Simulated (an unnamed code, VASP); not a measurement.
## Fe in VASP and in the unnamed code

The input INCAR:

```
SYSTEM = Fe
ALGO = Normal ; EDIFF = 1E-7
EDIFFG = -0.01 ; ENCUT = 600
IBRION = 2 ; ISIF = 3
ISMEAR = -1 ; LASPH = .TRUE.
LCHARG = .FALSE. ; LREAL = .FALSE.
LWAVE = .FALSE. ; NELM = 100
NSW = 80 ; PREC = Accurate
SIGMA = 0.1
```

KPOINTS

```
k-points
0
G
  11 11 11
  0 0 0
```

File POSCAR:

```
Fe
1.0
    0.0000000000      2.5145090540      2.5145090540
    2.5145090540      0.0000000000      2.5145090540
    2.5145090540      2.5145090540      0.0000000000
Fe
2
Direct
    0.1250000000      0.1250000000      0.1250000000
    0.8750000000      0.8750000000      0.8750000000
```

Input for the unnamed code:

```yaml
crystal:
  lattice:
    - [0.0, 2.514509054, 2.514509054]
    - [2.514509054, 0.0, 2.514509054]
    - [2.514509054, 2.514509054, 0.0]
  atoms:
    - { symbol: Fe, position: [0.125, 0.125, 0.125] }
    - { symbol: Fe, position: [0.875, 0.875, 0.875] }
hamiltonian:
  xc: lda
  pseudopotentials:
    kind: paw
    paw:
      Fe: "pseudopotentials/Fe.paw"
basis:
  ecutwfc: 420
  fft_grid_basis: typed
kpoints:
  mp_grid: { grid: [11, 11, 11], shift: [0, 0, 0] }
magnetization:
  spin_polarized: false
scf:
  occupations: { method: fermi_dirac, width: 0.1 }
relax:
  max_steps: 60
  f_tol: 0.01
  cell: {}
```

The cell was built by a generator and needn't be a form met in nature.

Alike in both runs: task relaxation of cell and atoms; functional LDA; k mesh 11 × 11 × 11; occupations fermi-dirac, width 0.1 eV; no spin polarisation.

|  | VASP | unnamed code |
| --- | --- | --- |
| version | VASP 6.6.1 | unnamed code |
| potentials or method | VASP PAW LDA potentials, release 64 (Fe) | plane waves (420 eV) with PAW, scalar-relativistic |
| plane-wave cutoff (eV) | 600 | 420 |
| valence electrons in the cell | 16 | 32 |

The unnamed code gave:

- relaxed volume (Å³/atom): 13.45
- relaxed cell length with the largest relative difference (Å): 3.363
- energy change over the relaxation (meV/atom): -194

Question: Which values does VASP return?

Answer: Relaxed volume (Å³/atom): 13.29; relaxed cell length with the largest relative difference (Å): 3.349; energy change over the relaxation (meV/atom): -215.

The two sets of potentials don't hold the same shells in valence. The unnamed code warned: «pseudo_functional_mismatch».

Caveats: the volume moved by over 15 % (VASP); the run has no spin polarisation. Spin polarisation is off, so any magnetic state and its effect on volume and gap are missing.

Time and hardware:

- unnamed code: 5 s of wall time on 2 threads of an Arm Neoverse V1.

Each run was timed once on a host shared with other jobs, which can slow it. The unnamed code's time covers its whole relaxation, of 5 steps. The unnamed code was a development build.
